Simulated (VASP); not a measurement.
# MgO: GW band gap, scheme by scheme

MgO, Fm-3m (no. 225), 2 atoms in the cell. PBE, GW; PAW potentials Mg_GW, O_GW (PBE set).

| GW scheme | Iterations | Frequency points | Quasiparticle gap on the mesh (eV) | Gap of the starting point on the mesh (eV) | Quasiparticle gap at the zone centre (eV) | Starting gap at the zone centre (eV) | Correction of the gap between the band edges on the mesh (eV) | Time (s) |
|---|---|---|---|---|---|---|---|---|
| G0W0 low-scaling | 1 | 12 | 7.46 | 4.84 | 7.46 | 4.84 | 2.62 | 294 |
| G0W0 | 1 | 96 | 7.51 | 4.84 | 7.51 | 4.84 | 2.66 | 35 |
| evGW | 4 | 96 | 8.74 | 4.84 | 8.74 | 4.84 | 3.90 | 125 |
| QSGW | 5 | 96 | 9.34 | 4.84 | 9.34 | 4.84 | 4.49 | 307 |

Limits: the gaps are those between levels on the mesh, so a band edge that lies off it isn't seen; rows 3, 4: the gap still moves in the last iteration.

## Input of the first row

INCAR.step1:
```
SYSTEM = MgO
ALGO = Normal
EDIFF = 1E-8
ENCUT = 500
GGA = PE
ISMEAR = 0
KPAR = 4
LASPH = .True.
LCHARG = .False.
LREAL = .False.
LWAVE = .True.
NELM = 150
PREC = Accurate
SIGMA = 0.05
```

INCAR.step2, as INCAR.step1 but for:
```
- ALGO = Normal
- NELM = 150
+ ALGO = Exact
+ ISTART = 1
+ LOPTICS = .True.
+ NBANDS = 120
+ NELM = 1
```

INCAR.step3:
```
SYSTEM = MgO
ALGO = G0W0R
ENCUT = 500
ENCUTGW = 200
GGA = PE
ISMEAR = 0
ISTART = 1
LASPH = .True.
LCHARG = .False.
LFOCKSTD = .True.
LREAL = .False.
LWAVE = .False.
MAXMEM = 1800
NBANDS = 120
NBANDSGW = 8
NOMEGA = 12
PREC = Accurate
PRECFOCK = Fast
SIGMA = 0.05
```

KPOINTS:
```
k-points
0
Gamma
  4 4 4
```

POSCAR:
```
MgO
1.0
    0.0000000000      2.0970013927      2.0970013927
    2.0970013927      0.0000000000      2.0970013927
    2.0970013927      2.0970013927      0.0000000000
Mg O
1 1
Direct
    0.0000000000      0.0000000000      0.0000000000
    0.5000000000      0.5000000000      0.5000000000
```

Commands (each step's output is kept before the next begins):
```
cat potpaw_PBE.64/Mg_GW/POTCAR potpaw_PBE.64/O_GW/POTCAR > POTCAR
cp INCAR.step1 INCAR
mpirun -np 4 vasp_std > vasp.out
cp INCAR.step2 INCAR
mpirun -np 4 vasp_std > vasp.out
cp INCAR.step3 INCAR
mpirun -np 4 vasp_std > vasp.out
```

Changes of the last row against the first:
```
(step 3)
- ALGO = G0W0R
- NBANDSGW = 8
- NOMEGA = 12
- MAXMEM = 1800
- LFOCKSTD = True
+ ALGO = QPGW
+ NBANDSGW = 14
+ NOMEGA = 96
+ NELMGW = 5
+ OMEGAMAX = 30
+ LOPTICS = True
+ LPEAD = True
+ KPAR = 4
```

VASP 6.6.1 took 294 s on 4 cores (AMD EPYC 7R43 (Zen 3)), a shared host.
